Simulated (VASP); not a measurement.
# CaBi2: equation of state with PBE

The system is CaBi2.

```
Ca Bi
1.0
    -2.93212    2.93212    3.19678
     2.93212   -2.93212    3.19678
     2.93212    2.93212   -3.19678
Ca Bi
1 2
Direct
  0.00000 0.00000 0.00000
  0.75000 0.25000 0.50000
  0.25000 0.75000 0.50000
```

The cell was built by a generator and needn't be a form met in nature.

```
Program             : VASP 6.6.1
Task                : equation of state
Functional          : PBE
Potentials or basis : VASP PAW PBE potentials, release 64 (Ca_sv, Bi_d)
Cutoff              : 520 eV
k mesh              : 7 × 7 × 7
Occupations         : fermi-dirac, width 0.05 eV
Spin                : no spin polarisation
```

```yaml
Equilibrium_volume: 36.77 Å³/atom
Bulk_modulus_at_fixed_shape_and_positions: 33 GPa
Pressure_derivative_of_the_bulk_modulus: 4.4
```

Energy against volume, from the lowest point:
```
volume (Å³/atom)  energy (meV/atom)
          34.446              16.89
          35.179               7.60
          35.912               2.10
          36.645               0.00
          37.378               0.96
          38.111               4.67
          38.844              10.85
```

All runs of the series together: 10 min on 1 thread of Intel(R) Xeon(R) 6975P-C (Granite Rapids), on a shared host.

Caveat: the cell was scaled at fixed shape and fractional positions, which overstates the stiffness of a crystal with free parameters, most of all of layers and chains.
